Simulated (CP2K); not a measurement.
The system is RuN.

```xyz
2
Lattice="3.1888 0.0000 0.0000 1.5944 2.7616 0.0000 1.5944 0.9205 2.6037" Properties=species:S:1:pos:R:3 pbc="T T T"
Ru    3.1888    1.8411    1.3018
N     0.0000    0.0000    0.0000
```

The cell comes from a database or a generator and needn't be the stable form of this composition.

Base run:

- Program: CP2K 2026.2
- Functional: HLE16
- Potentials or basis: POTENTIAL_UZH Ru GTH-PBE-q16, N GTH-PBE-q5; TZVP-MOLOPT-PBE-GTH basis
- Density cutoff: 9184 eV
- k mesh: 10 × 10 × 10
- Occupations: fermi-dirac, width 0.05 eV
- Spin: no spin polarisation

Its results: band gap on the k mesh none (metal or under the smearing width); pressure -67.8 GPa.

After a change of settings the same cell gave: band gap on the k mesh none (metal or under the smearing width); pressure -24.7 GPa. Which change was it?
A. functional from HLE16 to RPBE
B. functional from HLE16 to M06-L
C. functional from HLE16 to PBEsol
D. functional from HLE16 to LDA

A.

Caveats: the potentials were made for another functional, which shifts forces and pressure; the basis of atomic orbitals isn't converged, which shifts pressures, moduli and gaps; the potentials were made for a functional far from this one (some runs); the cell as given lies far from equilibrium (some runs).

Runs at the PBE level aren't shown here.

Cost: 6 timed runs behind this (inputs of 2 atoms) needed 64 s to 3.3 min of wall time each (median 65 s), on one thread of Arm Neoverse V2. For example: LDA band structure, 64 s; RPBE single point, 64 s; PBEsol band structure, 65 s; HLE16 single point, 1.8 min; M06-L band structure, 3.3 min. Each time covers all that its run computed. The hosts were shared, so the times are rough.
